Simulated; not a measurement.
Two free-standing sheets computed with a plane-wave code: CaI2 (1T monolayer, relaxed with r2SCAN, a = 4.518 Å); CaSe (honeycomb monolayer, relaxed with r2SCAN, a = 4.767 Å). Levels count from the vacuum; they are Kohn-Sham or hybrid levels of free sheets, without interface dipoles, strain from stacking or quasiparticle shifts. All cells are non-magnetic, without nuclear motion, and some may be hypothetical.

```tsv
level	CaI2 valence top (eV)	CaI2 conduction bottom (eV)	CaSe valence top (eV)	CaSe conduction bottom (eV)
PBE	-6.72	-2.81	-5.18	-2.17
r2SCAN	-7.07	-2.66	-5.40	-1.81
HSE06	-7.43	-2.38	-5.75	-1.89
HSE06+SOC	-7.06	-2.37	-5.73	-1.89
PBE0	-7.79	-2.03	-6.14	-1.57
```

Task: Work out the band offsets of the pair with HSE06+SOC.

Result: Valence offset: -5.73 − (-7.06) = 1.33 eV, with CaSe on top. Conduction offset: |-2.37 − (-1.89)| = 0.48 eV, with CaI2 lower.

Task: Which type of alignment is that, and where do carriers collect?

Result: Type II: holes collect in CaSe and electrons in CaI2, across an interlayer gap of -2.37 − (-5.73) = 3.36 eV. All levels in the table give this type.

Task: What is the lattice mismatch?

Result: (4.767 − 4.518)/4.518 = +5.5 %, so a stack forms a moiré pattern or strains both layers.

Task: Do the edges of CaSe straddle the water redox levels at pH 0, −4.44 and −5.67 eV?

Result: The conduction bottom, -1.89 eV, lies 2.55 eV above H⁺/H₂, and the valence top, -5.73 eV, 0.06 eV below O₂/H₂O: too close to call, since an edge lies within 0.15 eV of a redox level.

Only the levels marked +SOC include spin-orbit coupling.

Time and hardware: 14 timed runs behind this (inputs of 2 to 3 atoms) took 5.7 s to 2.5 min of wall time each (median 20 s), on 2 threads of AMD EPYC 7R13 (Zen 3), plus one NVIDIA H100 GPU for 10 of the runs. For example: PBE band structure (2 runs), 5.7 to 7.1 s each on 2 threads; HSE06 single point (2 runs), 29 to 50 s each on one NVIDIA H100 GPU, with 2 threads. Each time covers all that its run computed. The hosts were shared, and the program was a development build.
